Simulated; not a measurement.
An ordered 4-atom cell of BiB2P on the zincblende lattice (P-4m2): a single-point calculation (HSE06). The geometry is the r2SCAN minimum.

```yaml
crystal:
  lattice:
    - [3.5008510564, 0.0, 0.0]
    - [0.0, 3.5008510564, 0.0]
    - [0.0, 0.0, 5.0849639716]
  atoms:
    - { symbol: P, position: [0.0, 0.0, 0.0] }
    - { symbol: B, position: [0.0, 0.5, 0.7953522904] }
    - { symbol: Bi, position: [0.5, 0.5, 0.5] }
    - { symbol: B, position: [0.5, 0.0, 0.2046477096] }
kpoints:
  mp_grid: { grid: [6, 6, 4] }
  band_path:
    path:
      - [0.0, 0.0, 0.0]
      - [0.0, 0.5, 0.0]
      - [0.5, 0.5, 0.0]
      - [0.0, 0.0, 0.5]
      - [0.0, 0.5, 0.5]
      - [0.5, 0.5, 0.5]
    npoints: 1
hamiltonian:
  xc: hse06
scf:
  occupations: { method: fermi_dirac, width: 0.02 }
  n_extra_bands: 5
output:
  forces: true
  stress: true
  eigenvalues: true
```

The output follows, shortened, with numbered blanks.
```
scf.n_extra_bands = 5 over 13 filled bands (N_el = 26.0): the run solves 18 bands
Pseudopotential: P, paw, valence charge 5, recommended cutoff 420 eV (normal)
Pseudopotential: B, paw, valence charge 3, recommended cutoff 420 eV (normal)
Pseudopotential: Bi, paw, valence charge 15, recommended cutoff 420 eV (normal)
Functional definition: HSE06
Crystal: 4 atoms, lattice volume = 62.321 Å³
Basis set: ecut = 420 eV, 1229 PW (Γ)
Symmetry: 8 space group operations
Space group: P-4m2 (ITA 115)
k-points: 30 of 144 (time reversal used)
Exchange kernel: α = 0.2500, screened, ω = 0.2079 Å⁻¹, Wigner–Seitz truncation, v(0) = 1045.8794 eV·Å³, q-mesh 6×6×4
hybrid outer 1: dexx = +8.970e-3 eV, tail = 1.32e-5 eV
hybrid outer 2: dexx = +1.425e-7 eV, tail = 5.38e-9 eV, Δε = 1.84e-3 eV, ΔF = 1.11e-3 eV/Å
hybrid SCF converged: 2 outer / 9 inner (+7 warm-up)
Free energy (F): -13467.047653 eV
Internal energy: -13467.047633 eV  (E = F + TS)
E sigma→0 (E₀):  -13467.047643 eV
Entropy (-TS):   -0.000020 eV (-0.005 meV/atom)
[1]
--- Per-component energies (eV) ---
  E_band       = -89.769636
  E_kinetic    = 467.850822
  E_local      = -1660.243829
  E_nonlocal   = 615.801073
  E_hartree    = 553.049617
  E_xc         = -222.690464
  E_vxc        = -224.718072
  E_exx        = -53.700851
  E_paw        = -11395.413452
  E_vpaw       = -287.156402
  E_ewald      = -1771.750811
  E_core_change = 0.050687
  E_smearing   = -0.000020
--- Forces (eV/Å), atoms counted from 1 ---
[2]
--- Stress (GPa, compression-positive) ---
       -1.477673       0.000000       0.000000
        0.000000      -1.477673       0.000000
        0.000000       0.000000      -2.246400
  P = ⅓ Tr σ = -1.7339 GPa (-17.339 kbar)
--- Band table (eV; the first three rows and the last of 30) ---
[3]
```

The rows of the band table are 0: (0, 0, 0) = Γ, 1: (0, 0, 1/4), 2: (0, 0, -1/2) = Z, 29: (-1/2, -1/2, -1/2) = A.

Task: Give the withheld lines. They hold the Fermi energy and the band table, the forces.

Result:
```
[1]
Fermi energy:    10.909214 eV
[2]
  atom   1  P       0.00000      0.00000      0.00000
  atom   2  B       0.00000      0.00000    -0.17414
  atom   3  Bi      0.00000      0.00000      0.00000
  atom   4  B       0.00000      0.00000      0.17414
[3]
  k-point 0: bands = […, 0.9697, 5.5691, 5.5691, 9.8387, 10.7914, 10.7914, 11.8506, 12.1556, 14.1428, 14.2815, …]
  k-point 1: bands = […, 2.7431, 5.8048, 5.8048, 8.4484, 9.7790, 9.7790, 11.5044, 12.3877, 14.7906, 15.2759, …]
  k-point 2: bands = […, 5.3829, 5.9047, 6.1164, 6.1164, 8.9527, 8.9527, 11.4465, 12.4802, 15.2107, 15.7104, …]
  k-point 29: bands = […, 1.3803, 1.3803, 4.7476, 4.7476, 4.7540, 5.2085, 15.8665, 15.8665, 16.0047, 16.6798, …]
```
The trailing digits, and the zero of the energies, depend on the potentials and thresholds.

With HSE06 the valence top lies at Γ and the conduction bottom at M, 0.22 eV higher; the smallest vertical gap, at Γ, is 1.06 eV. Edges are sought over the mesh and the listed points. With the atoms held, the mean pressure is -1.7 GPa (compression positive). (The program warns that its thresholds are loose for a hybrid's stress.) The largest force is 0.17 eV/Å.

Command: `dft run input.yaml --threads 2 --pin off --max-ram 2211MiB --backend cpu --events-out ev --progress --plain --runs-dir out`.

No spin polarisation. The prototype was imposed, so other structures may be more stable.

Spin-orbit coupling is left out; in compounds of Pb, Bi, Tl or Hg it can lower a gap by up to about 1 eV, split its edges or invert the bands.

The meshes of the hybrids are coarse, so their gaps aren't converged to the digits shown.

Timing: 4 timed runs behind this (inputs of 4 atoms) took 12 s to 2.7 min of wall time each, on 2 threads (processor not recorded). Among them: r2SCAN relaxation, 38 s; HSE06 single point, 2.7 min. Each time covers all that its run computed. The program was a development build.
